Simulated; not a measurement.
The calculation used DFT PBE, scalar-relativistic, plane waves, PAW. Settings: cutoff 420 eV, Γ-centred meshes spaced at most about 0.3 Å⁻¹, and about 0.25 Å⁻¹ or finer for metals (2π included), Gaussian smearing. No spin polarisation in the final relaxations.

All energies are static (0 K, no zero-point motion).

Compare these two cells of Ga2P, each relaxed at this level.

A.

```cif
data_structure
_symmetry_space_group_name_H-M 'P4/nmm:1'
_symmetry_Int_Tables_number 129
_cell_length_a 3.7150
_cell_length_b 3.7150
_cell_length_c 7.8684
_cell_angle_alpha 90.000
_cell_angle_beta 90.000
_cell_angle_gamma 90.000
_cell_volume 108.59
loop_
_atom_site_label
_atom_site_type_symbol
_atom_site_symmetry_multiplicity
_atom_site_Wyckoff_symbol
_atom_site_fract_x
_atom_site_fract_y
_atom_site_fract_z
_atom_site_occupancy
Ga1 Ga 2 a 0.50000 0.50000 0.00000 1
Ga2 Ga 2 c 0.50000 0.00000 0.36230 1
P1 P 2 c 0.50000 0.00000 0.68278 1
```

B.

```cif
data_structure
_symmetry_space_group_name_H-M 'Fm-3m'
_symmetry_Int_Tables_number 225
_cell_length_a 6.2912
_cell_length_b 6.2912
_cell_length_c 6.2912
_cell_angle_alpha 90.000
_cell_angle_beta 90.000
_cell_angle_gamma 90.000
_cell_volume 249.00
loop_
_atom_site_label
_atom_site_type_symbol
_atom_site_symmetry_multiplicity
_atom_site_Wyckoff_symbol
_atom_site_fract_x
_atom_site_fract_y
_atom_site_fract_z
_atom_site_occupancy
Ga1 Ga 8 c 0.25000 0.75000 0.75000 1
P1 P 4 a 0.00000 0.00000 0.00000 1
```

**Question.** Which form is favoured at zero pressure, and by what margin per atom?

**Answer.** A is lower, by 98 meV/atom. A has space group P4/nmm (No. 129), 18.1 Å³/atom and no gap on its mesh; B has the anti-fluorite type, space group Fm-3m (No. 225), 20.8 Å³/atom and no gap. Counting P atoms around Ga (those within 1.25 times the shortest such distance or 1.15 times the sum of covalent radii; the shortest distance is added where it is long for a bond; a slash parts the counts of unlike sites), A has Ga 4 from 3.1 Å/5 and B has Ga 4 from 2.7 Å. The denser one is the lower, and pressure would at first widen the difference. Even the lower one lies +0.05 eV/atom against the reference forms of the elements (uncorrected), so neither is stable at this level. In A, Ga on a site of symmetry -4m2 is surrounded by 4 Ga at 2.63 Å and 4 P at 3.11 Å; around Ga on a site of symmetry 4mm lie 5 P at 2.52–2.65 Å; P has 5 Ga at 2.52–2.65 Å and 4 Ga at 3.11 Å. In B, Ga is surrounded by 4 P at 2.72 Å and 6 Ga at 3.15 Å; around P lie 8 Ga at 2.72 Å. Both come from invented guesses. A third cell relaxed alike, in P-4m2, lies 6 meV/atom below the lower of the two.

In Fm-3m an odd number of electrons in the primitive cell allows no gap without spin; a larger cell or a magnetic state could open one. A magnetic state wasn't ruled out in cells without spin, among them Fm-3m. Cells relaxed within their symmetry can be saddle points.

The preference for the tetragonal cell over the anti-fluorite one probably reflects electron count. Anti-fluorite suits eight valence electrons per formula unit, as in Mg2Si, whereas Ga2P has more, and the surplus must enter Ga–P antibonding or Ga-centred states. The tetragonal cell can accommodate it better by separating the two roles of gallium: one site forms a square net with Ga–Ga contacts of 2.63 Å, long for a two-electron bond but consistent with delocalised metal–metal bonding, while the other binds mainly to phosphorus. Its shorter Ga–P contacts, 2.52–2.65 Å against 2.72 Å, point the same way, though both sets are stretched relative to tetrahedral GaP. The absence of a gap in either cell fits this electron excess.

The comparison with the elements understates the instability. The natural competitor is zinc-blende GaP plus gallium metal, and because GaP is a strongly bound compound, Ga2P should lie further above that mixture than above the elements. The result therefore supports an ordering of two hypothetical structures, not a likely synthetic target.

Run times: 3 of the runs behind this (PBE cell relaxation; inputs of 3 to 6 atoms) took 22 s to 2.8 min of wall time each, on one thread of Arm Neoverse V2. Launch command: `dft run input.yaml --threads 1 --pin off --max-ram 2560MiB --backend cpu --events-out ev --progress --plain --runs-dir out`. The hosts were shared, and the program was a development build.
